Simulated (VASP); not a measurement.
# CaO in VASP: work function with LDA

Aim: the work function of CaO with LDA.

All numbers are computed with VASP 6.6.1; they aren't measurements. Logs are shortened: lines on timing, memory, paths and dates and some standing lists are left out, and cuts for length are marked.

## Step 1: The slab as given

The cell holds a slab with vacuum, 8 atoms: a = 3.336 Å, b = 3.336 Å, c = 27.325 Å, α = 90.00°, β = 90.00°, γ = 90.00°.

The cell was built by a generator and needn't be a form met in nature.

## Step 2: Work function, LDA

File INCAR:

```
SYSTEM = CaO
PREC     = Accurate       ! precision mode
ENCUT    = 520            ! plane-wave cutoff, eV
EDIFF    = 1E-6           ! SCF threshold, eV
ISMEAR   = 0              ! smearing method
SIGMA    = 0.05           ! smearing width, eV
LREAL    = .FALSE.        ! projectors in reciprocal space
LASPH    = .TRUE.         ! aspherical terms in the spheres
NELM     = 60             ! most SCF steps
ALGO     = Normal         ! electronic algorithm
ISIF     = 2              ! what is computed and relaxed
LWAVE    = .FALSE.        ! write WAVECAR
LCHARG   = .TRUE.         ! write CHGCAR
LDIPOL   = .TRUE.       
IDIPOL   = 3            
DIPOL    = 0.5 0.5 0.500
GGA      = CA             ! functional
LVHAR    = .TRUE.       
LVACPOTAV= .TRUE.       
KPAR     = 2
```

File KPOINTS:

```
regular mesh
0
G
  10 10 1
  0 0 0
```

File POSCAR:

```
CaO                                     
1.0
    3.3359035100      0.0000000000      0.0000000000
    0.0000000000      3.3359035100      0.0000000000
    0.0000000000      0.0000000000     27.3251892100
  Ca              O             
     4     4
Direct
     0.0000000000000000    1.0000000000000000    0.3714068041924364
     0.5000000000000000    0.5000000000000000    0.4568276534450509
     0.0000000000000000    0.0000000000000000    0.5431723465549491
     0.5000000000000000    0.5000000000000000    0.6285931958075637
     0.5000000000000000    0.5000000000000000    0.3724926913199366
     0.0000000000000000    0.0000000000000000    0.4562611795078186
     0.5000000000000000    0.5000000000000000    0.5437388204921814
     0.0000000000000000    1.0000000000000000    0.6275073086800633
```

Potentials or basis: VASP PAW LDA potentials, release 64 (Ca_sv, O).

Run with:

```bash
> cat potpaw_LDA.64/Ca_sv/POTCAR potpaw_LDA.64/O/POTCAR > POTCAR
> mpirun -np 2 vasp_std > vasp.out
```

OUTCAR:

```text
SYSTEM = CaO
   PREC = Accurate
   ENCUT = 520
   EDIFF = 1E-6
   ISMEAR = 0
   LREAL = .FALSE.
   LASPH = .TRUE.
   NELM = 60
   ISIF = 2
   GGA = CA

 ion  position               nearest neighbor table
   1  0.000  0.000  0.371-   6 2.32   5 2.36   5 2.36   5 2.36   5 2.36
   2  0.500  0.500  0.457-   5 2.30   6 2.36   6 2.36   6 2.36   6 2.36   7 2.37
   3  0.000  0.000  0.543-   8 2.30   7 2.36   7 2.36   7 2.36   7 2.36   6 2.37
   4  0.500  0.500  0.629-   7 2.32   8 2.36   8 2.36   8 2.36   8 2.36
   5  0.500  0.500  0.372-   2 2.30   1 2.36   1 2.36   1 2.36   1 2.36
   6  0.000  0.000  0.456-   1 2.32   2 2.36   2 2.36   2 2.36   2 2.36   3 2.37
   7  0.500  0.500  0.544-   4 2.32   3 2.36   3 2.36   3 2.36   3 2.36   2 2.37
   8  0.000  0.000  0.628-   3 2.30   4 2.36   4 2.36   4 2.36   4 2.36

  LATTYP: Found a simple tetragonal cell.
 ALAT       =     3.3359035100
 C/A-ratio  =     8.1912408821

  Lattice vectors:

 A1 = (   3.3359035100,   0.0000000000,   0.0000000000)
 A2 = (   0.0000000000,   3.3359035100,   0.0000000000)
 A3 = (   0.0000000000,   0.0000000000,  27.3251892100)

Analysis of symmetry for initial positions (statically):
=====================================================================
 Subroutine PRICEL returns:
 Original cell was already a primitive cell.

 Routine SETGRP: Setting up the symmetry group for a
 simple tetragonal supercell.

 Subroutine GETGRP returns: Found 16 space group operations
 (whereof  8 operations were pure point group operations)
 out of a pool of 16 trial point group operations.

The static configuration has the point symmetry C_4v.
 The point group associated with its full space group is D_4h.

Analysis of symmetry for dynamics (positions and initial velocities):
=====================================================================
 Subroutine PRICEL returns:
 Original cell was already a primitive cell.

 Routine SETGRP: Setting up the symmetry group for a
 simple tetragonal supercell.

 Subroutine GETGRP returns: Found 16 space group operations
 (whereof  8 operations were pure point group operations)
 out of a pool of 16 trial point group operations.

The dynamic configuration has the point symmetry C_4v.
 The point group associated with its full space group is D_4h.

 Subroutine INISYM returns: Found 16 space group operations
 (whereof  8 operations are pure point group operations),
 and found     1 'primitive' translations

----------------------------------------------------------------------------------------

                                     Primitive cell

  volume of cell :     304.0816

  direct lattice vectors                    reciprocal lattice vectors
     3.335903510  0.000000000  0.000000000     0.299768862  0.000000000  0.000000000
     0.000000000  3.335903510  0.000000000     0.000000000  0.299768862  0.000000000
     0.000000000  0.000000000 27.325189210     0.000000000  0.000000000  0.036596270

  length of vectors
     3.335903510  3.335903510 27.325189210     0.299768862  0.299768862  0.036596270

  position of ions in fractional coordinates (direct lattice)
     0.000000000  0.000000000  0.371406804
     0.500000000  0.500000000  0.456827653
     0.000000000  0.000000000  0.543172347
     0.500000000  0.500000000  0.628593196
     0.500000000  0.500000000  0.372492691
     0.000000000  0.000000000  0.456261180
     0.500000000  0.500000000  0.543738820
     0.000000000  0.000000000  0.627507309

  ion indices of the primitive-cell ions
   primitive index   ion index
                 1           1
                 2           2
                 3           3
                 4           4
                 5           5
                 6           6
                 7           7
                 8           8

----------------------------------------------------------------------------------------

 KPOINTS: regular mesh

Automatic generation of k-mesh.
 Grid dimensions read from file:
 generate k-points for:   10   10    1

 Generating k-lattice:

  Cartesian coordinates                     Fractional coordinates (reciprocal lattice)
     0.029976886  0.000000000  0.000000000     0.100000000  0.000000000  0.000000000
     0.000000000  0.029976886  0.000000000     0.000000000  0.100000000  0.000000000
     0.000000000  0.000000000  0.036596270     0.000000000  0.000000000  1.000000000

  Length of vectors
     0.029976886  0.029976886  0.036596270

  Shift w.r.t. Gamma in fractional coordinates (k-lattice)
     0.000000000  0.000000000  0.000000000

 Subroutine IBZKPT returns following result:
 ===========================================

 Found     21 irreducible k-points:

 Following reciprocal coordinates:
            Coordinates               Weight
  0.000000  0.000000  0.000000      1.000000
  0.100000  0.000000  0.000000      4.000000
  0.200000  0.000000  0.000000      4.000000
  0.300000  0.000000  0.000000      4.000000
  0.400000  0.000000  0.000000      4.000000
  0.500000  0.000000  0.000000      2.000000
[... 13 lines left out ...]
  0.500000  0.400000  0.000000      4.000000
  0.500000  0.500000  0.000000      1.000000
   k-points           NKPTS =     21   k-points in BZ     NKDIM =     21   number of bands    NBANDS=     38
   number of dos      NEDOS =    301   number of ions     NIONS =      8
   total plane-waves  NPLWV = 164640
   dimension x,y,z NGX =    28 NGY =   28 NGZ =  210
   dimension x,y,z NGXF=    56 NGYF=   56 NGZF=  420
   ions per type =               4   4
   NGX,Y,Z   is equivalent  to a cutoff of  13.95, 13.95, 12.78 a.u.
   NGXF,Y,Z  is equivalent  to a cutoff of  27.91, 27.91, 25.55 a.u.
 SYSTEM =  CaO
   PREC   = accura    normal or accurate (medium, high low for compatibility)
   ISTART =      0    job   : 0-new  1-cont  2-samecut
   ICHARG =      2    charge: 1-file 2-atom 10-const
   ISPIN  =      1    spin polarized calculation?
   LNONCOLLINEAR =      F non collinear calculations
   LSORBIT =      F    spin-orbit coupling
   LASPH  =      T    aspherical Exc in radial PAW
   ENCUT  =  520.0 eV  38.22 Ry    6.18 a.u.   6.20  6.20 50.81*2*pi/ulx,y,z
   NELM   =     60;   NELMIN=  2; NELMDL= -5     # of ELM steps
   EDIFF  = 0.1E-05   stopping-criterion for ELM
   LREAL  =      F    real-space projection
   EDIFFG = 0.1E-04   stopping-criterion for IOM
   NSW    =      0    number of steps for IOM
   IBRION =     -1    ionic relax: 0-MD 1-quasi-New 2-CG
   NFREE  =      0    steps in history (QN), initial steepest desc. (CG)
   ISIF   =      2    stress and relaxation
   ISYM   =      2    0-nonsym 1-usesym 2-fastsym
   POTIM  = 0.5000    time-step for ionic-motion
   TEBEG  =    0.0;   TEEND  =   0.0 temperature during run
   PSTRESS=    0.0 pullay stress
   NELECT =      64.0000    total number of electrons
   NUPDOWN=      -1.0000    fix difference up-down
   EMIN   =  10.00;   EMAX   =-10.00  energy-range for DOS
   EFERMI =   0.00;   METHOD = LEGACY
   ISMEAR =     0;   SIGMA  =   0.05  broadening in eV -4-tet -1-fermi 0-gaus
   EFERMI_NEDOS =   21; number of points for ismear=-14 and -15
   IALGO  =     38    algorithm
   IMIX   =      4    mixing-type and parameters
     AMIX     =   0.40;   BMIX     =  1.00
     AMIX_MAG =   1.60;   BMIX_MAG =  1.00
  volume/ion in A,a.u.               =      38.01       256.51
  Fermi-wavevector in a.u.,A,eV,Ry     =   0.973804  1.840222 12.902320  0.948294
  Thomas-Fermi vector in A             =   2.104213
   LORBIT       =      0    0 simple, 1 ext, 2 COOP (PROOUT), +10 PAW based schemes
   GGA     = CA    functional components
   LHFCALC =     F    Hartree Fock is set to
   AEXX    =    0.0000 exact exchange contribution
   IVDW    =     0    specifies the selected vdW correction
   LEPSILON=     F    determine dielectric tensor
   LRPA    =     F    only Hartree local field effects (RPA)
 non-spin polarized calculation
 Gauss-broadening in eV      SIGMA  =   0.05
  energy-cutoff  :      520.00
  volume of cell :      304.08
 maximum number of plane-waves:      8248
 NGX is ok and might be reduce to    28
   NGX = 13   NGY = 13   NGZ =101

 number of electron      64.0000005 magnetization

 dipolmoment           0.000000      0.000000     -0.000000 electrons x Angstroem

 Free energy of the ion-electron system (eV)
  ---------------------------------------------------
  ext. energy  EPLUGINS =         0.00000000
  ---------------------------------------------------
  free energy    TOTEN  =       -55.71079762 eV

  energy without entropy =      -55.71079762  energy(sigma->0) =      -55.71079762

 E-fermi :  -1.6833     XC(G=0):  -4.4412

 val. band max:       -1.9906937017   @ k =   0.0000   0.0000   0.0000
 cond. band min:       1.0670417852   @ k =   0.0000   0.0000   0.0000
 fundamental gap:      3.0577354868
 Fermi energy:        -1.6832638434

 k-point     1 :       0.0000    0.0000    0.0000
  band No.  band energies     occupation
      1     -39.2902      2.00000
      2     -39.2892      2.00000
      3     -38.8446      2.00000
      4     -38.7527      2.00000
      5     -20.9999      2.00000
      6     -20.9558      2.00000
[... 30 lines left out ...]
     37       2.4489      0.00000
     38       2.9213      0.00000

 k-point     2 :       0.1000    0.0000    0.0000
  band No.  band energies     occupation
      1     -39.2852      2.00000
      2     -39.2844      2.00000
      3     -38.8382      2.00000
      4     -38.7506      2.00000
      5     -21.0174      2.00000
      6     -20.9539      2.00000
[... 30 lines left out ...]
     37       2.5874      0.00000
     38       3.0558      0.00000
[... 736 lines left out ...]
     37       4.5645      0.00000
     38       4.5645      0.00000

 k-point    21 :       0.5000    0.5000    0.0000
  band No.  band energies     occupation
      1     -39.1967      2.00000
      2     -39.1967      2.00000
      3     -38.7098      2.00000
      4     -38.7098      2.00000
      5     -20.8564      2.00000
      6     -20.8564      2.00000
[... 30 lines left out ...]
     37       4.5689      0.00000
     38       4.5689      0.00000

------------------------ aborting loop because EDIFF is reached ----------------------------------------

  FORCE on cell =-STRESS in cart. coord.  units (eV):
  Direction    XX          YY          ZZ          XY          YZ          ZX
  --------------------------------------------------------------------------------------
  -------------------------------------------------------------------------------------
  Total       -2.8204644     -2.8204644     -0.1196571      0.0000000     -0.0000000      0.0000000
  in kB      -14.8607614    -14.8607614     -0.6304618      0.0000000     -0.0000000      0.0000000
  external PRESSURE =     -10.1173282 kB  Pullay stress =       0.0000000 kB

 VOLUME and BASIS-vectors are now :
 -----------------------------------------------------------------------------
  energy-cutoff  :      520.00
  volume of cell :      304.08
      direct lattice vectors                 reciprocal lattice vectors
     3.335903510  0.000000000  0.000000000     0.299768862  0.000000000  0.000000000
     0.000000000  3.335903510  0.000000000     0.000000000  0.299768862  0.000000000
     0.000000000  0.000000000 27.325189210     0.000000000  0.000000000  0.036596270

 POSITION                                       TOTAL-FORCE (eV/Angst)
 -----------------------------------------------------------------------------------
      0.00000      0.00000     10.14876        -0.000000      0.000000      0.017523
      1.66795      1.66795     12.48290        -0.000000      0.000000      0.005179
      0.00000      0.00000     14.84229        -0.000000     -0.000000     -0.005179
      1.66795      1.66795     17.17643         0.000000      0.000000     -0.017523
      1.66795      1.66795     10.17843        -0.000000      0.000000     -0.010997
      0.00000      0.00000     12.46742        -0.000000      0.000000     -0.020667
      1.66795      1.66795     14.85777        -0.000000     -0.000000      0.020667
      0.00000      0.00000     17.14676        -0.000000     -0.000000      0.010997
 -----------------------------------------------------------------------------------
    total drift:                                0.000000      0.000000      0.000000

  FREE ENERGIE OF THE ION-ELECTRON SYSTEM (eV)
  ---------------------------------------------------
  free  energy   TOTEN  =       -55.7107976188 eV

  energy  without entropy=      -55.7107976188  energy(sigma->0) =      -55.71079762

 vacuum level on the upper side and lower side of the slab         2.362         2.362
```

It took 2.5 min on 2 MPI ranks of Intel Xeon 6975P-C (Granite Rapids), shared host; peak memory 0.43 GiB.

Results:

```yaml
Free_energy: -55.7108 eV
Largest_force: 0.021 eV/Å
Band_gap_on_the_k_mesh: 3.06 eV, direct
Ionisation_potential_of_the_upper_face: 4.35 eV
```

Forces in eV/Å, atoms in the order of the input:
```
Ca   0.000  0.000  0.018
Ca   0.000  0.000  0.005
Ca   0.000  0.000 -0.005
Ca   0.000  0.000 -0.018
O    0.000  0.000 -0.011
O    0.000  0.000 -0.021
O    0.000  0.000  0.021
O    0.000  0.000  0.011
```

Expect the measured gap to be larger: semilocal functionals such as LDA lack the derivative discontinuity.
